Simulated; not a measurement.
Method: DFT PBE, scalar-relativistic, plane waves, PAW. All cells share a 420 eV cutoff and Γ-centred k meshes spaced at most about 0.3 Å⁻¹ (about 0.25 or finer for metals, 2π included). Cells run with spin keep no moment; the others have no spin polarisation.

All energies are static (0 K, no zero-point motion).

Two forms of NaHf3NbBi3 were relaxed alike.

A.

```xyz
8
Lattice="5.9543 0.0000 0.0000 0.0000 5.9543 0.0000 0.0000 0.0000 5.9543" Properties=species:S:1:pos:R:3 pbc="T T T"
Na    2.9771    2.9771    2.9771
Hf    2.9771    0.0000    0.0000
Hf    0.0000    2.9771    0.0000
Hf    0.0000    0.0000    2.9771
Nb    0.0000    0.0000    0.0000
Bi    0.0000    2.9771    2.9771
Bi    2.9771    0.0000    2.9771
Bi    2.9771    2.9771    0.0000
```

B.

```xyz
8
Lattice="3.3827 1.9530 4.8139 -3.3827 1.9530 4.8139 0.0000 -3.9059 4.8139" Properties=species:S:1:pos:R:3 pbc="T T T"
Na    0.0000    0.0000    0.0000
Hf    0.0000    1.9530    4.8139
Hf   -1.6913   -0.9765    4.8139
Hf    1.6913   -0.9765    4.8139
Nb    0.0000    0.0000    7.2209
Bi    0.0000   -1.9530    2.4070
Bi    1.6913    0.9765    2.4070
Bi   -1.6913    0.9765    2.4070
```

Question: Which form is favoured at zero pressure, and by what margin per atom?

Answer: B is lower, by 264 meV/atom. A has space group Pm-3m (No. 221), 26.4 Å³/atom and no gap on its mesh; B has space group R-3m (No. 166), 23.9 Å³/atom and no gap. Counting all near atoms (those within 1.25 times the shortest distance at each site), A has Na 6, Hf 6, Nb 6, Bi 6 and B has Na 12, Hf 12, Nb 12, Bi 12. The denser one is the lower, and pressure would at first widen the difference. Even the lower one lies +0.17 eV/atom against the reference forms of the elements (uncorrected), so neither is stable at this level. In A, Na is surrounded by 6 Bi at 2.98 Å; around Hf lie 2 Nb at 2.98 Å and 4 Bi at 2.98 Å; Nb is surrounded by 6 Hf at 2.98 Å; Bi has 2 Na at 2.98 Å and 4 Hf at 2.98 Å. In B, Na has 6 Bi at 3.10 Å and 6 Hf at 3.38 Å; around Hf lie 2 Nb at 3.10 Å, 4 Bi at 3.10 Å, 4 Hf at 3.38 Å and 2 Na at 3.38 Å; Nb has 6 Hf at 3.10 Å and 6 Bi at 3.38 Å; Bi has 2 Na at 3.10 Å, 4 Hf at 3.10 Å, 4 Bi at 3.38 Å and 2 Nb at 3.38 Å. Both come from invented guesses.

Spin–orbit coupling, which can matter for Bi and Hf, is left out. Cells relaxed within their symmetry can be saddle points.
